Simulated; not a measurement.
Method: DFT PBE, scalar-relativistic, plane waves, PAW. Cutoff 420 eV, Γ-centred meshes of about 0.25 Å⁻¹ or finer for metals and 0.3 Å⁻¹ for insulators (2π included), Gaussian smearing. No spin polarisation.

Temperature and zero-point effects are left out.

Two forms of PtI4 were relaxed alike.

A. Space group I4/mmm (No. 139), tetragonal, a = 5.633 Å, c = 11.121 Å. Pt is surrounded by 2 I at 2.62 Å and 4 I at 2.82 Å; I on a site of symmetry 4mm is surrounded by 1 Pt at 2.62 Å; I on a site of symmetry mmm is surrounded by 2 Pt at 2.82 Å.

B. Space group P4/mnc (No. 128), tetragonal, a = 7.833 Å, c = 6.586 Å. Around Pt lie 4 I at 2.63 Å; I is surrounded by 1 Pt at 2.63 Å.

Question: Which is lower in energy, and by how much?

Answer: B is lower, by 80 meV/atom. A has space group I4/mmm (No. 139), 35.3 Å³/atom and no gap on its mesh; B has space group P4/mnc (No. 128), 40.4 Å³/atom and no gap. Counting I atoms around Pt (those within 1.25 times the shortest such distance or 1.15 times the sum of covalent radii), A has Pt 6 and B has Pt 4. Both come from trial cells of a structure search. The part of the Crystallography Open Database at hand lists PtI4 in space group No. 61, which no cell shown has.

Weakly bound directions are ill-defined at this level, which has no dispersion term (I4/mmm), and this can change margins and order among such cells. These runs have no spin–orbit coupling, which can matter for I and Pt. A magnetic state wasn't ruled out in cells without spin, among them I4/mmm. Cells relaxed within their symmetry can be saddle points.

Wall-clock times, where recorded: PBE cell relaxation (2 runs, 5 to 10 atoms), 2.2 to 2.4 min each on one thread; PBE phonon run, 10 min on 3 threads. They ran on Arm Neoverse V1. Launch command of the longest: `dft run input.yaml --threads 3 --pin off --max-ram 7680MiB --backend cpu --events-out ev --progress --plain --runs-dir out`. This isn't a like-for-like benchmark. The hosts were shared with other jobs. The program was a development build.
